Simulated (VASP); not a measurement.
Mn3B4: single point with PBE

Mn3B4:

```
Mn B
1.0
     2.96744    0.00000    0.00000
    -1.48372    2.56988    0.00000
     0.00000    0.00000   15.23131
Mn B
6 8
Cartesian
  0.0000 1.7132 3.8078
  0.0000 1.7132 1.0329
  0.0000 1.7132 6.5828
  1.4837 0.8566 8.6485
  1.4837 0.8566 11.4235
  1.4837 0.8566 14.1984
  0.0000 0.0000 5.3018
  1.4837 0.8566 5.3066
  0.0000 0.0000 2.3139
  1.4837 0.8566 2.3090
  0.0000 0.0000 9.9295
  0.0000 1.7132 9.9246
  0.0000 0.0000 12.9174
  0.0000 1.7132 12.9223
```

The cell was built by a generator and needn't be a form met in nature.

```yaml
Program: VASP 6.6.1
Task: single point
Functional: PBE
Potentials_or_basis: VASP PAW PBE potentials, release 64 (Mn_pv, B)
Cutoff: 520 eV
k_mesh: 9 × 9 × 2
Occupations: gaussian, width 0.15 eV
Spin: collinear spin, ferromagnetic start
Starting_moments: "[1.85, 1.53, 1.53, 1.53, 1.85, 1.53, -0.05, -0.06, -0.05, -0.06, -0.05, -0.06, -0.05, -0.06] μB"
```

```
Pressure                                              : -0.4 GPa
Largest force                                         : 0.055 eV/Å
Band gap on the k mesh                                : none (metal or under the smearing width)
Net moment                                            : 9.11 μB per cell
Site moments                                          : Mn +1.83, +1.50; B -0.05, -0.06 μB
Valence electrons inside the program's atomic spheres : Mn 11.94, 11.90; B 2.06
```

Forces on the atoms (eV/Å):
```
Mn   0.000  0.000  0.000
Mn   0.000  0.000  0.055
Mn   0.000  0.000 -0.055
Mn   0.000  0.000  0.055
Mn   0.000  0.000  0.000
Mn   0.000  0.000 -0.055
B    0.000  0.000 -0.005
B    0.000  0.000 -0.005
B    0.000  0.000  0.005
B    0.000  0.000  0.005
B    0.000  0.000  0.005
B    0.000  0.000  0.005
B    0.000  0.000 -0.005
B    0.000  0.000 -0.005
```

Levels at points of the mesh, in eV from the Fermi level:
Spin up:
```tsv
k point	band 54	band 55	band 56	band 57	band 58	band 59
(0.00, 0.00, 0.00)	-0.54	-0.54	-0.46	0.22	0.61	0.99
(0.00, 0.00, 0.50)	-0.65	-0.53	-0.53	0.39	0.39	1.02
```
Spin down:
```csv
k point,band 43,band 44,band 45,band 46,band 47,band 48,band 49,band 50
"(0.00, 0.00, 0.00)",-0.62,-0.62,-0.59,-0.59,-0.24,-0.24,-0.15,-0.15
"(0.00, 0.00, 0.50)",-0.59,-0.59,-0.59,-0.59,-0.44,-0.44,-0.43,-0.43
```

Run time: 53 s on 4 MPI ranks on Intel(R) Xeon(R) Platinum 8559C (Emerald Rapids), with other jobs on the host, peak memory 0.34 GiB a rank.
